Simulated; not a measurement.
The calculation used DFT PBE, scalar-relativistic, plane waves, PAW. All cells share a 420 eV cutoff and Γ-centred k meshes spaced at most about 0.3 Å⁻¹ (2π included). No spin polarisation.

These are static total energies at zero pressure.

Two forms of Be3CdSe4 were relaxed alike.

A.

```yaml
crystal:
  lattice:
    - [-2.72795, 2.72795, 5.36727]
    - [2.72795, -2.72795, 5.36727]
    - [2.72795, 2.72795, -5.36727]
  atoms:
    - { symbol: Be, position: [0.50000, 0.50000, 0.00000] }
    - { symbol: Be, position: [0.75000, 0.25000, 0.50000] }
    - { symbol: Be, position: [0.25000, 0.75000, 0.50000] }
    - { symbol: Cd, position: [0.00000, 0.00000, 0.00000] }
    - { symbol: Se, position: [0.41587, 0.85799, 0.00000] }
    - { symbol: Se, position: [0.85799, 0.41587, 0.00000] }
    - { symbol: Se, position: [0.14201, 0.14201, 0.55788] }
    - { symbol: Se, position: [0.58413, 0.58413, 0.44212] }
```

B.

```yaml
crystal:
  lattice:
    - [7.67040, 0.00000, 0.00000]
    - [0.00000, 6.60535, 0.00000]
    - [0.00000, 0.00000, 6.29060]
  atoms:
    - { symbol: Be, position: [0.00000, 0.18279, 0.49756] }
    - { symbol: Be, position: [0.24929, 0.66147, 0.49721] }
    - { symbol: Be, position: [0.75071, 0.66147, 0.49721] }
    - { symbol: Be, position: [0.50000, 0.81721, 0.99756] }
    - { symbol: Be, position: [0.74929, 0.33853, 0.99721] }
    - { symbol: Be, position: [0.25071, 0.33853, 0.99721] }
    - { symbol: Cd, position: [0.50000, 0.16224, 0.50308] }
    - { symbol: Cd, position: [0.00000, 0.83776, 0.00308] }
    - { symbol: Se, position: [0.00000, 0.21233, 0.85671] }
    - { symbol: Se, position: [0.27635, 0.64885, 0.85607] }
    - { symbol: Se, position: [0.72365, 0.64885, 0.85607] }
    - { symbol: Se, position: [0.00000, 0.84489, 0.42111] }
    - { symbol: Se, position: [0.50000, 0.78767, 0.35671] }
    - { symbol: Se, position: [0.77635, 0.35115, 0.35607] }
    - { symbol: Se, position: [0.22365, 0.35115, 0.35607] }
    - { symbol: Se, position: [0.50000, 0.15511, 0.92111] }
```

**Question.** Which would you expect to be lower, and how large is the difference?

**Answer.** B is lower, by 13 meV/atom. A has Be and Cd ordered on zinc blende sites, space group I-42m (No. 121), 20.0 Å³/atom and a gap of 2.61 eV on its mesh; B has Be and Cd ordered on wurtzite sites, space group Pmn2_1 (No. 31), 19.9 Å³/atom and a gap of 2.50 eV. In A, Be on a site of symmetry -42m has 4 Se at 2.25 Å; Cd is surrounded by 4 Se at 2.61 Å; Se is surrounded by 3 Be at 2.25–2.29 Å and 1 Cd at 2.61 Å; 1 more site not described. In B, around Be on a site of symmetry m lie 4 Se at 2.23–2.28 Å; Cd is surrounded by 4 Se at 2.63–2.64 Å; Se on a site of symmetry m has 3 Be at 2.27 Å and 1 Cd at 2.64 Å; 3 more sites not described. Both come from invented guesses.

Kohn–Sham gaps at this level usually fall short of measured ones. Cells relaxed within their symmetry can be saddle points.
